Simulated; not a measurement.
The elements of this relaxed trial crystal are hidden behind letters.

```
lattice vectors (Å)
   0.0000    2.1983   10.9778
   1.6000    0.0000   10.9778
   1.6000    2.1983    0.0000
fractional positions
X 0.0000 0.0000 0.0000
Z 0.4038 0.4038 0.5962
Z 0.5962 0.5962 0.4038
Z 0.1983 0.1983 0.8017
Z 0.8017 0.8017 0.1983
```

Level of theory: DFT PBE, scalar-relativistic, plane waves, PAW. The final run on the 5-atom cell used 420 eV, a Γ-centred 12×12×12 mesh, 0.10 eV smearing and no spin polarisation.

- Space group: Fmmm (No. 69)
- Conventional cell: a = 3.200 Å, b = 4.397 Å, c = 21.956 Å
- Volume per atom: 15.45 Å³
- Density: 17.18 g/cm³
- Formation energy: +0.17 eV/atom
- Gap on the 12×12×12 mesh of the 5-atom cell: 0 eV (a metal)

Energies are uncorrected and count from the elements' standard states at the same level.

Q: X is a d-block element of period 4 and Z is a d-block element of period 6. Which elements are they?

A: X = Cu, Z = W, so the formula is CuW4. Density times volume gives a mean mass of 17.18 × 15.45/1.6605 = 159.9 u per atom, and this set has 159.8 u. Cu is surrounded by 4 W at 2.65 Å, 4 Cu at 2.72 Å, 4 W at 3.05 Å and 2 Cu at 3.20 Å; around W on its first site lie 2 Cu at 2.65 Å, 6 W at 2.72–2.75 Å, 2 Cu at 3.05 Å and 4 W at 3.14–3.20 Å; around W on its second site lie 8 W at 2.72–2.78 Å and 6 W at 3.14–3.20 Å. Other sets within the hints have nearly the same mass, so mass alone doesn't settle it; this one was computed.

These runs have no spin–orbit coupling, which can matter for W. Symmetry constrained the relaxation, so the result can be a saddle point. Another cell of the same search, in Cmme, lies 70 meV/atom lower, so this cell isn't the stable form at this level.

Timing: 3 of the runs behind this (PBE cell relaxation; inputs of 5 to 10 atoms) needed 39 s to 6.7 min of wall time each, on one thread of Arm Neoverse V2. Launch command: `dft run input.yaml --threads 1 --pin off --max-ram 2560MiB --backend cpu --events-out ev --progress --plain --runs-dir out`. The hosts were shared with other jobs. The program was a development build.
